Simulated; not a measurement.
An input:

```yaml
crystal:
  lattice:
    - [0.0, 5.7015145566, 5.7015145566]
    - [5.7015145566, 0.0, 5.7015145566]
    - [5.7015145566, 5.7015145566, 0.0]
  atoms:
    - { symbol: Cs, position: [0.125, 0.125, 0.125] }
    - { symbol: Cs, position: [0.875, 0.875, 0.875] }
hamiltonian:
  xc: rpbe
  pseudopotentials:
    kind: paw
    paw:
      Cs: "pseudopotentials/Cs.paw"
basis:
  ecutwfc: 420
  fft_grid_basis: typed
kpoints:
  mp_grid: { grid: [5, 5, 5], shift: [0, 0, 0] }
magnetization:
  spin_polarized: false
scf:
  occupations: { method: fermi_dirac, width: 0.1 }
  lower_state_search: "off"
output:
  stress: true
```

Output

```
Engine: dft, x86_64-unknown-linux-gnu
Pseudopotentials: kind: paw
Pseudopotential: Cs, paw, valence charge 9, recommended cutoff 420 eV (normal) 
Functional definition: RPBE
  parameter kappa = 0.804
  parameter beta = 0.06672455060314922
  exchange = rpbe_x(kappa = kappa, mu = beta*pi^2/3)
  correlation = pbe_c(beta = beta)
Crystal: 2 atoms, lattice volume = 370.681 Å³
Basis set: ecut = 420 eV, 7343 PW (Γ)
Bands: 13, of which v1, the nominal top of the filled ones, is band 9 counted from 1 (8 counted from 0)
Symmetry: 48 space group operations
Space group: Fd-3m (ITA 227), of the structure as read, at distance tolerance 7.2e-5 Å
k-points: 10 of 125
Non-local potential: Cs, projectors of the file, l = 0: 3, l = 1: 2, l = 2: 2, l = 3: 2
PAW form: soft (Blöchl's): semilocal exchange-correlation on the pseudo side does not see the compensation charge
PAW frozen core: Cs, regenerated for the run's functional, and the local potential with it (the file was generated under x = pbe(κ = 0.804, μ = 0.2195149727645171), c = pbe(β = 0.06672455060314922))
PAW one-centre angular grid: Cs, 194 points (default); XC on 64 Gauss nodes
Initial density: superposition of atomic densities (neutral atoms: chi_scale 0, normalization atom), corrected by the library's trained network
Initial wavefunctions: pseudopotential atomic-orbital guess
Functional: x = rpbe, c = pbe(β = 0.06672455060314922)
SCF iter   1: F=—  HF=-11360.379397 eV  |F-HF|=—  |Δ(HF+E_count)|=         —  Δρ=7.67e-4  dr2=8.16e-3  ethr=1.77e-3  ⟨swp⟩=6.3  Hψ=843  notcnv=0
SCF iter   2: F=—  HF=-11360.390603 eV  |F-HF|=—  |Δ(HF+E_count)|=   1.12e-2  Δρ=3.21e-4  dr2=2.59e-3  ethr=4.53e-5  ⟨swp⟩=2.9  Hψ=338  notcnv=0
SCF iter   3: F=—  HF=-11360.393330 eV  |F-HF|=—  |Δ(HF+E_count)|=   2.73e-3  Δρ=1.65e-4  dr2=3.25e-4  ethr=1.44e-5  ⟨swp⟩=2.8  Hψ=219  notcnv=0
SCF iter   4: F=—  HF=-11360.393550 eV  |F-HF|=—  |Δ(HF+E_count)|=   2.20e-4  Δρ=2.48e-5  dr2=3.08e-6  ethr=1.80e-6  ⟨swp⟩=2.0  Hψ=219  notcnv=0
SCF iter   5: F=—  HF=-11360.393561 eV  |F-HF|=—  |Δ(HF+E_count)|=   1.05e-5  Δρ=5.81e-6  dr2=5.76e-7  ethr=1.71e-8  ⟨swp⟩=3.0  Hψ=257  notcnv=0
SCF iter   6: F=-11360.393562 eV  HF=-11360.393561 eV  |F-HF|=5.02e-8  |Δ(HF+E_count)|=   8.94e-7  Δρ=1.45e-6  dr2=4.70e-8  ethr=5.56e-10  ⟨swp⟩=4.2  Hψ=588  notcnv=0
SCF 1 converged in 6 iterations: F = -11360.393562 eV  dr2 = 4.70e-8
SCF converged after 6 iterations
Free energy (F): -11360.393562 eV
Harris-Foulkes:  -11360.393561 eV  (|F-HF|=5.02e-8)
Internal energy: -11360.322787 eV  (E = F + TS)
E sigma→0 (E₀):  -11360.358174 eV
Entropy (-TS):   -0.070775 eV (-35.387 meV/atom)
Fermi energy:    0.798507 eV
--- Per-component energies (eV) ---
  E_band       = -218.818445
  E_kinetic    = 281.003981
  E_local      = -1033.351840  (includes V_loc(G=0)·N_el)
  E_nonlocal   = 59.463798
  E_hartree    = 381.372376
  E_xc         = -346.267097
  E_vxc        = -248.209711  (∫ρ·V_xc dr)
  E_paw        = -10151.444085  (= ΣΔE_a)
  E_vpaw       = -40.464760  (= ΣTr[D̂ρ^β])
  E_aug_tail   = -0.000003  (compensation charges beyond the density's cutoff)
  E_ewald      = -550.994520
  E_core_change = -0.105398  (= ΣΔE_core)
  E_smearing   = -0.070775  (= −TS)
  E_closure    = 0.000000  (closes the sum)
  Σ components = -11360.393562   (vs F -11360.393562, Δ=0.00e0)
--- Stress (GPa, compression-positive) ---
        0.097378       0.000000      -0.000000
        0.000000       0.097378      -0.000000
       -0.000000      -0.000000       0.097378
  P = ⅓ Tr σ = 0.0974 GPa (0.974 kbar)
```

Run time: the RPBE equation of state behind this (2 atoms in its input) took 0.89 s on 2 threads (processor not recorded). The program was a development build.
